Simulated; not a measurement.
## Structure optimisation: lead, beta-Sn type

Theory: DFT, BLYP, plane waves (420 eV) with PAW, scalar-relativistic. The PAW files were generated under PBE, with cores re-solved for the functional.

k-point mesh 11×11×7, Fermi-Dirac smearing 0.1 eV, no spin polarisation. Cell and atoms relax.

Starting structure:

```
Pb
1.0
    -3.07811    3.07811    1.68065
     3.07811   -3.07811    1.68065
     3.07811    3.07811   -1.68065
Pb
2
Cartesian
  0.0000 0.0000 0.0000
  0.0000 3.0781 0.8403
```

Task: What cell does the relaxation end in?

Result: C2/c with a = 3.624 Å, b = 10.865 Å, c = 3.769 Å, β = 95.46°; 36.93 Å³ per atom against 31.85 at the start (16.0 %).

The cell has left the beta-Sn structure type; it ends in C2/c.

Task: How much energy does the relaxation gain?

Result: 121.3 meV per atom.

The k-point mesh keeps fewer symmetry operations than the starting structure has, so the cell can leave it.

The BLYP relaxation behind this (2 atoms in its input) took 2.4 min of wall time on 2 threads of Arm Neoverse V2. The host was shared, so the time is rough. The program was a development build.
